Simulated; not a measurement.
Level of theory: DFT PBE, scalar-relativistic, plane waves, PAW. Settings: cutoff 420 eV, Γ-centred meshes spaced at most about 0.3 Å⁻¹, and about 0.25 Å⁻¹ or finer for metals (2π included), Gaussian smearing. No spin polarisation.

Temperature and zero-point effects are left out.

Compare these two cells of SnAs2, each relaxed at this level.

A.

```
CELL_PARAMETERS angstrom
1.80566 1.04250 6.40674
-1.80566 1.04250 6.40674
0.00000 -2.08499 6.40674
ATOMIC_POSITIONS crystal
Sn 0.00171 0.00171 0.00171
As 0.79375 0.79375 0.79375
As 0.53784 0.53784 0.53784
```

B.

```
CELL_PARAMETERS angstrom
3.99997 0.00000 0.00000
0.00000 3.99997 0.00000
0.00000 0.00000 4.68417
ATOMIC_POSITIONS crystal
Sn 0.00000 0.00000 0.00000
As 0.00000 0.50000 0.50000
As 0.50000 0.00000 0.50000
```

Question: Which would you expect to be lower, and how large is the difference?

Answer: A is lower, by 56 meV/atom. A has space group R3m (No. 160), 24.1 Å³/atom and no gap on its mesh; B has space group P4/mmm (No. 123), 25.0 Å³/atom and no gap. Counting As atoms around Sn (those within 1.25 times the shortest such distance or 1.15 times the sum of covalent radii; the shortest distance is added where it is long for a bond), A has Sn 6 from 3.2 Å and B has Sn 8 from 3.1 Å. A holds As–As nets (shortest 2.56 Å); in B the shortest As–As distance is 2.83 Å, near bonding range too. The denser one is the lower, and pressure would at first widen the difference. Even the lower one lies +0.12 eV/atom against the reference forms of the elements (uncorrected), so neither is stable at this level. In A, Sn has 6 As at 3.19–3.26 Å and 6 Sn at 3.61 Å; As on its first site is surrounded by 3 As at 2.56 Å and 3 Sn at 3.19 Å; As on its second site is surrounded by 3 As at 2.56 Å and 3 Sn at 3.26 Å. In B, around Sn lie 8 As at 3.08 Å; around As lie 4 As at 2.83 Å and 4 Sn at 3.08 Å. Both come from invented guesses.

Cells relaxed within their symmetry can be saddle points.
